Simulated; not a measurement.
# Strain and the gap of BeSe (zincblende)

BeSe (zincblende), relaxed with r2SCAN in a PAW code. It is cubic, F-43m (No. 216); a = 5.162 Å in the conventional setting, 17.19 Å³ an atom. Around Be lie 4 Se at 2.24 Å; around Se lie 4 Be at 2.24 Å.

The axes x, y and z are those of this cell:
```
Be Se
1.0
     0.00000    2.58104    2.58104
     2.58104    0.00000    2.58104
     2.58104    2.58104    0.00000
Be Se
1 1
Cartesian
  0.0000 0.0000 0.0000
  1.2905 1.2905 1.2905
```

Unstrained: PBE gives an indirect gap of 2.656 eV, from Γ to X; the least direct gap is 4.289 eV at Γ. With r2SCAN the valence top lies at Γ and the conduction bottom at X, 3.125 eV higher; the smallest vertical gap, at Γ, is 5.036 eV. HSE06 gives an indirect gap of 3.489 eV, from Γ to X; the least direct gap is 5.375 eV at Γ. Meshes: PBE 8×8×8, r2SCAN 8×8×8, HSE06 6×6×6. Strains are changes of length per length. After each strain the atoms were relaxed again with r2SCAN within the symmetry that the strain leaves, so tilts or polar shifts that break it weren't tested; points keep the names that they have in the unstrained zone. Calculated for a static, non-magnetic cell.

Changes of the least gap in eV (an overlap counts as a negative gap):

| strain | volume change (%) | space group | PBE | r2SCAN | HSE06 | G0W0@PBE (mesh) | energy rise, r2SCAN (meV/atom) |
| --- | --- | --- | --- | --- | --- | --- | --- |
| isotropic +2.0 % on every length | +6.1 | F-43m | +0.117 | +0.115 | +0.122 | +0.12 | 14.5 |
| uniaxial +3.0 % along z | +3.0 | I-4m2 | -0.057 | -0.063 | -0.059 | -0.06 | 6.4 |
| uniaxial +4.0 % along [111] | +4.0 | R3m | -0.024 | -0.033 | -0.024 | -0.03 | 13.9 |
| epitaxial -0.5 % in the xy plane, free normal strain +0.39 % | -0.6 | I-4m2 | -0.050 | -0.051 | -0.051 | -0.05 | 0.4 |
| uniaxial -4.0 % along x | -4.0 | I-4m2 | -0.416 | -0.428 | -0.432 | -0.43 | 11.9 |

Unstrained, G0W0@PBE with 143 empty bands, a screening cutoff of 150 eV and a 6×6×6 mesh gives 3.82 eV on its mesh; the band count follows the volume. No extrapolation in bands, cutoff or mesh was made for G0W0.

Isotropic +2.0 % on every length. HSE06: the gap goes from 3.489 to 3.611 eV (+0.122 eV). Stress change with r2SCAN, compression positive: xx -4.22, yy -4.22, zz -4.22 GPa. For HSE06, dE_g/d ln V = 2.0 eV over this step.

Uniaxial +3.0 % along z, other directions held. HSE06: the gap goes from 3.489 to 3.430 eV (-0.059 eV); the X points, equivalent before, split by 203 meV, and the conduction bottom lies at those like (0, 1/2, 1/2); with r2SCAN the top three valence levels at Γ, degenerate before, become 2+1 from the top over 169 meV. Stress change with r2SCAN, compression positive: xx -1.39, yy -1.39, zz -3.90 GPa.

Uniaxial +4.0 % along [111], other directions held. HSE06: the gap goes from 3.489 to 3.465 eV (-0.024 eV); with r2SCAN the top three valence levels at Γ, degenerate before, become 2+1 from the top over 262 meV. Stress change with r2SCAN, compression positive: xx -2.80, yy -2.80, zz -2.80, xy -1.70, xz -1.70, yz -1.70 GPa.

Epitaxial -0.5 % in the xy plane, free normal strain +0.39 %. HSE06: the gap goes from 3.489 to 3.438 eV (-0.051 eV); the X points, equivalent before, split by 63 meV, and the conduction bottom lies at those like (0, 1/2, 1/2); with r2SCAN the top three valence levels at Γ, degenerate before, become 2+1 from the top over 50 meV. Stress change with r2SCAN, compression positive: xx +0.75, yy +0.75, zz 0.00 GPa.

Uniaxial -4.0 % along x, other directions held. HSE06: the gap goes from 3.489 to 3.057 eV (-0.432 eV); the X points, equivalent before, split by 299 meV, and the conduction bottom lies at those like (0, 1/2, 1/2); with r2SCAN the top three valence levels at Γ, degenerate before, become 1+2 from the top over 217 meV. Stress change with r2SCAN, compression positive: xx +5.64, yy +2.44, zz +2.44 GPa.

Spin-orbit coupling is left out.

The meshes of the hybrids are coarse, so their gaps aren't converged to the digits shown.

The splittings at Γ are without spin-orbit coupling, which regroups them where it is of like size or larger.

Run times: 24 timed runs behind this (inputs of 2 atoms) took 0.69 s to 2.5 min of wall time each (median 11 s), on 4 threads of Arm Neoverse V1. Of these: PBE single point (6 runs), 0.69 to 1.3 s each; r2SCAN single point (6 runs), 1.5 to 2.7 s each; HSE06 single point (6 runs), 19 to 26 s each. Launch command: `dft run input.yaml --threads 4 --pin off --max-ram 4608MiB --backend cpu --events-out ev --progress --plain --runs-dir out`. This isn't a like-for-like benchmark. The hosts were shared, so the times are rough. The program was a development build.
